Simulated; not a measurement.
Level of theory: DFT PBE, scalar-relativistic, plane waves, PAW. All cells share a 420 eV cutoff and Γ-centred k meshes spaced about 0.3 Å⁻¹ or finer (0.25 for metals, 2π included). No spin polarisation.

Temperature and zero-point effects are left out.

Compare these two cells of Hf₃O, each relaxed at this level.

A.

```yaml
crystal:
  lattice:
    - [5.59412, 0.00000, 0.00000]
    - [-2.79706, 4.84465, 0.00000]
    - [0.00000, 0.00000, 5.13722]
  atoms:
    - { symbol: Hf, position: [0.66434, 0.66434, 0.00000] }
    - { symbol: Hf, position: [0.00000, 0.66434, 0.50000] }
    - { symbol: Hf, position: [0.66434, 0.00000, 0.50000] }
    - { symbol: Hf, position: [0.00000, 0.33566, 0.00000] }
    - { symbol: Hf, position: [0.33566, 0.33566, 0.50000] }
    - { symbol: Hf, position: [0.33566, 0.00000, 0.00000] }
    - { symbol: O, position: [0.33333, 0.66667, 0.25000] }
    - { symbol: O, position: [0.66667, 0.33333, 0.75000] }
```

B.

```yaml
crystal:
  lattice:
    - [2.79838, 1.61564, 5.13380]
    - [-2.79838, 1.61564, 5.13380]
    - [0.00000, -3.23129, 5.13380]
  atoms:
    - { symbol: Hf, position: [0.08702, 0.41298, 0.75000] }
    - { symbol: Hf, position: [0.75000, 0.08702, 0.41298] }
    - { symbol: Hf, position: [0.41298, 0.75000, 0.08702] }
    - { symbol: Hf, position: [0.91298, 0.58702, 0.25000] }
    - { symbol: Hf, position: [0.25000, 0.91298, 0.58702] }
    - { symbol: Hf, position: [0.58702, 0.25000, 0.91298] }
    - { symbol: O, position: [0.50000, 0.50000, 0.50000] }
    - { symbol: O, position: [0.00000, 0.00000, 0.00000] }
```

Problem. Which is lower in energy, and by how much?

Solution. They are level within the accuracy (5 meV/atom apart, with B the lower in these runs). A has space group P6_322 (No. 182), 17.4 Å³/atom and no gap on its mesh; B has the anti-AlF3 type, space group R-3c (No. 167), 17.4 Å³/atom and no gap. Counting Hf atoms around O (those within 1.25 times the shortest such distance or 1.15 times the sum of covalent radii, 1.27 where that leaves under three), A and B both have O 6. Both come from trial cells of a structure search.

For metals, differences of a few meV/atom aren't resolved. These runs have no spin–orbit coupling, which can matter for Hf. Cells relaxed within their symmetry can be saddle points.

Wall time of the runs, where recorded: PBE cell relaxation (2 runs, 8 atoms), 3.1 to 4.9 min each on one thread; PBE phonon run, 11 min on 3 threads. They ran on Arm Neoverse V2. Launch command of the longest: `dft run input.yaml --threads 3 --pin off --max-ram 7680MiB --backend cpu --events-out ev --progress --plain --runs-dir out`. This isn't a like-for-like benchmark. The hosts were shared, so the times are rough. The program was a development build.
